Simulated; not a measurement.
# Which arrangement of a defect in cubic perovskite LaGaO3 is lowest?

Calculated with an electronic-structure code (density functional theory, PAW, plane waves); no spin–orbit coupling unless a column names it. Supercell La8InGa7O24, charge 0, a = 7.729 Å, b = 7.729 Å, c = 7.729 Å, α = 90.00°, β = 90.00°, γ = 90.00°, the single k point (¼, ¼, ¼) without its symmetry partners. All starts hold the same atoms, so total energies compare directly. Each was relaxed with PBEsol in a fixed cell; other functionals are single points on PBEsol atoms.

Starts (places in fractions of the cell):
- start 1: In started on a La site and La started on a Ga site, 3.35 Å apart on the ideal sites at (0.500, 0.500, 0.500; 0.250, 0.250, 0.250)
- start 2: In started on a Ga site at (0.250, 0.250, 0.250)

**Question.** Which start is likely to end lowest, and by about how much?

**Answer.** PBEsol: start 2, by 3.73 eV over the next; HSE06: start 2, by 4.19 eV over the next.

```tsv
start	PBEsol energy above the lowest (eV)	HSE06 energy above the lowest (eV)	moment (μB; PBEsol, HSE06)	nearest atoms at the end (Å)
start 1	3.73	4.19	0 (no spin)	O 2.09, O 2.14, O 2.17, O 2.17
start 2	0.00	0.00	0 (no spin)	O 2.08, O 2.08, O 2.08, O 2.08
```

The functionals agree on the lowest. By HSE06 the Boltzmann weight of the second against the lowest is about 7e-22 at 1000 K, before site counts and vibrations.

Nearest atoms count from the first placed atom, else from the first vacant site. Each end is a point of small forces, not tested as a minimum, and a lower structure may exist that no start reached. The ideal cubic host may itself distort, and open points of one kind can be equal by symmetry.

Wall times with 40 atoms in the input: PBEsol relaxation (2 runs), 14 to 33 s each; HSE06 single point (2 runs), 39 to 57 s each. They ran on 8 threads of AMD EPYC 9R45 or Intel Xeon 6975P-C. Launch command: `dft run in.yaml --threads 8 --pin off --max-ram 13300MiB --runs-dir r --events-out ev --progress --plain`. The times give a sense of scale, and aren't a controlled comparison. The machines were shared with other jobs. The program was a development build.
